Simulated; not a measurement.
# 4 guesses for Si₅P₂ and where they end

The calculation used DFT PBE, scalar-relativistic, plane waves, PAW. All cells share a 420 eV cutoff and Γ-centred k meshes spaced about 0.3 Å⁻¹ or finer (0.25 for metals, 2π included). No spin polarisation in the final relaxations.

Each guess was relaxed in cell and atoms at zero pressure, within the symmetry of its start. Temperature and zero-point effects are left out. Coordination counts Si atoms around P (those within 1.25 times the shortest such distance or 1.15 times the sum of covalent radii; a plus sign parts nearer from farther groups).

```json
{"guess": "1", "made from": "a cell proposed by chemical analogy", "start group": "P-3m1", "V start (Å³/atom)": "18.4", "end group": "P-3m1", "V end (Å³/atom)": "19.2", "coordination at the end": "P 4", "gap on mesh (eV)": "0", "E over the lowest end (meV/atom)": "52"}
{"guess": "2", "made from": "a cell proposed by chemical analogy", "start group": "Cmm2", "V start (Å³/atom)": "18.9", "end group": "Cmm2", "V end (Å³/atom)": "19.8", "coordination at the end": "P 3", "gap on mesh (eV)": "0.27", "E over the lowest end (meV/atom)": "101"}
{"guess": "3", "made from": "a cell proposed by chemical analogy", "start group": "R-3m", "V start (Å³/atom)": "18.4", "end group": "?", "V end (Å³/atom)": "?", "coordination at the end": "?", "gap on mesh (eV)": "?", "E over the lowest end (meV/atom)": "?"}
{"guess": "4", "made from": "a cell proposed by chemical analogy", "start group": "P-3m1", "V start (Å³/atom)": "19.7", "end group": "P-3m1", "V end (Å³/atom)": "22.3", "coordination at the end": "P 3", "gap on mesh (eV)": "0.65", "E over the lowest end (meV/atom)": "0"}
```

Guess 3 as it starts:

```cif
data_structure
_symmetry_space_group_name_H-M 'R-3m:H'
_symmetry_Int_Tables_number 166
_cell_length_a 3.6000
_cell_length_b 3.6000
_cell_length_c 34.3500
_cell_angle_alpha 90.000
_cell_angle_beta 90.000
_cell_angle_gamma 120.000
_cell_volume 385.53
loop_
_atom_site_label
_atom_site_type_symbol
_atom_site_symmetry_multiplicity
_atom_site_Wyckoff_symbol
_atom_site_fract_x
_atom_site_fract_y
_atom_site_fract_z
_atom_site_occupancy
Si1 Si 6 c 0.00000 0.00000 0.23170 1
Si2 Si 6 c 0.33333 0.66667 0.13327 1
Si3 Si 3 a 0.00000 0.00000 0.00000 1
P1 P 6 c 0.00000 0.00000 0.29720 1
```

Question: Predict the end of this guess and its energy over the lowest end.

Answer: It ends in space group R-3m (No. 166), with a = 3.778 Å, c = 32.521 Å, 19.1 Å³/atom and no gap. It lies 44 meV/atom over the lowest end, above guess 4 and within the noise of guess 1. Counting Si atoms around P, this end has P 1+3 and the lowest (guess 4) has P 3. This end and the lowest (guess 4) both hold Si–Si nets.

Space group R-3m:H (No. 166). a = 3.778 Å, b = 3.778 Å, c = 32.521 Å, α = 90.00°, β = 90.00°, γ = 120.00°
```csv
atom,site,symmetry,x,y,z
Si,6c,3m,0.3333,0.6667,0.8951
Si,6c,3m,0.6667,0.3333,0.7970
Si,3a,-3m,0.0000,0.0000,0.0000
P,6c,3m,0.3333,0.6667,0.9645
```

The zero of energy is the elements' standard structures at the same level; no fitted shifts are applied. The references include black phosphorus.

Question: Is the lowest end bound against the elements?

Answer: Yes: its formation energy is −0.039 eV/atom. It lies below the elements, which doesn't yet make it stable against other compounds or structures.

For metals, differences of a few meV/atom aren't resolved. Weakly bound directions are ill-defined at this level, which has no dispersion term (P-3m1 at 22.3 Å³/atom), and this can change margins and order among such cells. Kohn–Sham gaps at this level usually fall short of measured ones. The reference form of P is held partly by dispersion forces, which this level lacks. Cells relaxed within their symmetry can be saddle points. A lower structure may well exist outside this small set. Some types were kept out of the candidates beforehand, so the set may lack a known form.

Time and hardware: 8 of the runs behind this (PBE cell relaxation; inputs of 7 to 14 atoms) took 20 s to 4.9 min of wall time each (median 67 s), on one thread of Intel Xeon at 2.5 GHz (Skylake/Cascade Lake). Launch command: `dft run input.yaml --threads 1 --pin off --max-ram 2560MiB --backend cpu --events-out ev --progress --plain --runs-dir out`. The hosts were shared, so the times are rough. The program was a development build.
